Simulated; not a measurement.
Input

```yaml
crystal:
  lattice:
    - [2.4081101376, 0.0, 0.0]
    - [-1.2040550688, 2.0854845543, 0.0]
    - [0.0, 0.0, 3.805732633]
  atoms:
    - { symbol: Fe, position: [0.3333333333, 0.6666666667, 0.25] }
    - { symbol: Fe, position: [0.6666666667, 0.3333333333, 0.75] }
hamiltonian:
  xc: lda
  pseudopotentials:
    kind: paw
    paw:
      Fe: "pseudopotentials/Fe.paw"
basis:
  ecutwfc: 420
  fft_grid_basis: typed
kpoints:
  mp_grid: { grid: [24, 24, 14], shift: [0, 0, 0] }
magnetization:
  spin_polarized: false
scf:
  occupations: { method: fermi_dirac, width: 0.1 }
```

and its output:

```
Warning: the record states the generating functional pbe (its physics header spells it `PBE`), which answers neither for hamiltonian.xc's functional nor for the lda family's — results may be inconsistent (PPs are generated against a specific XC)
Engine: dft, aarch64-unknown-linux-gnu
Pseudopotentials: kind: paw
Pseudopotential: Fe, paw, valence charge 16, recommended cutoff 420 eV (normal) 
Functional definition: SPW92
  exchange = slater_x
  correlation = pw_c
Crystal: 2 atoms, lattice volume = 19.113 Å³
Basis set: ecut = 420 eV, 379 PW (Γ)
Bands: 20, of which v1, the nominal top of the filled ones, is band 16 counted from 1 (15 counted from 0)
Symmetry: 24 space group operations
Space group: P63/mmc (ITA 194), of the structure as read, at distance tolerance 2.7e-5 Å
k-points: 488 of 8064
Non-local potential: Fe, projectors of the file, l = 0: 3, l = 1: 2, l = 2: 3, l = 3: 1
PAW form: soft (Blöchl's): semilocal exchange-correlation on the pseudo side does not see the compensation charge
PAW frozen core: Fe, regenerated for the run's functional, and the local potential with it (the file was generated under x = pbe(κ = 0.804, μ = 0.2195149727645171), c = pbe(β = 0.06672455060314922))
PAW one-centre angular grid: Fe, 590 points (default); XC on 64 Gauss nodes
Initial density: superposition of atomic densities (neutral atoms: chi_scale 0, normalization atom), corrected by the library's trained network
Initial wavefunctions: pseudopotential atomic-orbital guess
Functional: x = slater, c = lda
SCF iter   1: F=—  HF=-8840.248135 eV  |F-HF|=—  |Δ(HF+E_count)|=         —  Δρ=2.11e-2  dr2=3.92e-2  ethr=1.77e-3  ⟨swp⟩=5.1  Hψ=81692  notcnv=0  defer=292
automatic band count: the SCF goes on with 24 bands, as 20 were too few: the levels above may hold too much charge
SCF iter   2: F=—  HF=-8840.241189 eV  |F-HF|=—  |Δ(HF+E_count)|=   6.95e-3  Δρ=8.56e-3  dr2=6.30e-3  ethr=1.23e-4  ⟨swp⟩=2.6  Hψ=20669  notcnv=0  defer=409
SCF iter   3: F=—  HF=-8840.240070 eV  |F-HF|=—  |Δ(HF+E_count)|=   1.12e-3  Δρ=8.78e-4  dr2=5.12e-5  ethr=1.97e-5  ⟨swp⟩=2.6  Hψ=17941  notcnv=0  defer=409
SCF iter   4: F=—  HF=-8840.240054 eV  |F-HF|=—  |Δ(HF+E_count)|=   1.62e-5  Δρ=1.12e-4  dr2=8.43e-7  ethr=1.60e-7  ⟨swp⟩=2.1  Hψ=16601  notcnv=0  defer=409
iter 5 did not close the SCF: its close was put off for the readings that it lacked (scf_convergence_deferred on its scf_iter line)
SCF iter   5: F=-8840.240055 eV  HF=-8840.240055 eV  |F-HF|=2.14e-8  |Δ(HF+E_count)|=   7.68e-7  Δρ=2.21e-5  dr2=2.21e-8  ethr=2.64e-9  ⟨swp⟩=2.1  Hψ=17191  notcnv=0  defer=409
SCF iter   6: F=-8840.240055 eV  HF=-8840.240055 eV  |F-HF|=1.61e-9  |Δ(HF+E_count)|=   7.87e-9  Δρ=4.93e-6  dr2=1.24e-9  ethr=6.92e-11  ⟨swp⟩=1.4  Hψ=34138  notcnv=0
SCF 1 converged in 6 iterations: F = -8840.240055 eV  dr2 = 1.24e-9
SCF converged after 6 iterations
Free energy (F): -8840.240055 eV
Harris-Foulkes:  -8840.240055 eV  (|F-HF|=1.61e-9)
Internal energy: -8840.163230 eV  (E = F + TS)
E sigma→0 (E₀):  -8840.201642 eV
Entropy (-TS):   -0.076825 eV (-38.412 meV/atom)
Fermi energy:    22.355772 eV
--- Per-component energies (eV) ---
  E_band       = -309.557497
  E_kinetic    = 716.384672
  E_local      = -3698.780330  (includes V_loc(G=0)·N_el)
  E_nonlocal   = 433.962954
  E_hartree    = 1569.254951
  E_xc         = -239.564770
  E_vxc        = -310.127244  (∫ρ·V_xc dr)
  E_paw        = -2605.954559  (= ΣΔE_a)
  E_vpaw       = -589.509297  (= ΣTr[D̂ρ^β])
  E_aug_tail   = 0.001998  (compensation charges beyond the density's cutoff)
  E_ewald      = -5016.271218
  E_core_change = 0.803071  (= ΣΔE_core)
  E_smearing   = -0.076825  (= −TS)
  E_closure    = -0.000000  (closes the sum)
  Σ components = -8840.240055   (vs F -8840.240055, Δ=0.00e0)
```

The run behind this (2 atoms in its input) took 4.5 s of wall time on 2 threads of Arm Neoverse V2. The host was shared with other jobs. The program was a development build.
